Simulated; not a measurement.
Level of theory: DFT PBE, scalar-relativistic, plane waves, PAW. All cells share a 420 eV cutoff and Γ-centred k meshes spaced at most about 0.3 Å⁻¹ (about 0.25 or finer for metals, 2π included). No spin polarisation.

Each guess is relaxed in cell and atoms at zero pressure, on a coarse mesh first where it starts far from rest and then on a converged one. The steps can't lower the symmetry of the start, but it can rise. Energies are static (0 K, no zero-point motion).

Two unrelaxed guesses for Li2TaO2:

A.

```
CELL_PARAMETERS angstrom
3.58948 0.00000 0.00000
-1.79474 3.10858 0.00000
0.00000 0.00000 6.11894
ATOMIC_POSITIONS crystal
Li 0.66667 0.33333 0.38048
Li 0.33333 0.66667 0.61952
Ta 0.00000 0.00000 0.00000
O 0.66667 0.33333 0.74609
O 0.33333 0.66667 0.25391
```

B.

```
CELL_PARAMETERS angstrom
4.21689 0.00000 0.00000
0.00000 4.21689 0.00000
0.00000 0.00000 3.33273
ATOMIC_POSITIONS crystal
Li 0.50000 0.00000 0.00000
Li 0.00000 0.50000 0.00000
Ta 0.50000 0.50000 0.50000
O 0.50000 0.00000 0.50000
O 0.00000 0.50000 0.50000
```

Question: Do they relax into the same structure? If not, which is lower?

Answer: No. A ends lower, by 120 meV/atom. A: P-3m1 at 13.7 Å³/atom → P-3m1 at 11.7 Å³/atom; B: P4/mmm at 11.9 Å³/atom → P4/mmm at 12.6 Å³/atom. Counting O atoms around Li and Ta (those within 1.25 times the shortest such distance or 1.15 times the sum of covalent radii), the end of A has Li 3, Ta 6 and the end of B has Li 2, Ta 4. End of A. Conventional cell: a = 2.865 Å, c = 8.214 Å. Around Li lie 3 O at 1.95 Å, 6 Li at 2.87 Å and 3 Ta at 3.01 Å; Ta is surrounded by 6 O at 2.23 Å, 6 Ta at 2.87 Å and 6 Li at 3.01 Å; O has 3 Li at 1.95 Å and 3 Ta at 2.23 Å. End of B. Conventional cell: a = 4.088 Å, c = 3.777 Å. Around Li lie 2 O at 1.89 Å and 4 Ta at 2.78 Å; Ta has 4 O at 2.04 Å and 8 Li at 2.78 Å; O has 2 Li at 1.89 Å and 2 Ta at 2.04 Å.

Ends held by symmetry can be saddle points. Weakly bound directions are ill-defined at this level, which has no dispersion term (P-3m1), and this can change margins and order among such cells. Spin–orbit coupling, which can matter for Ta, is left out. In P-3m1, P4/mmm an odd number of electrons in the primitive cell allows no gap without spin; a larger cell or a magnetic state could open one. A magnetic state wasn't ruled out in cells without spin, among them P-3m1, P4/mmm.
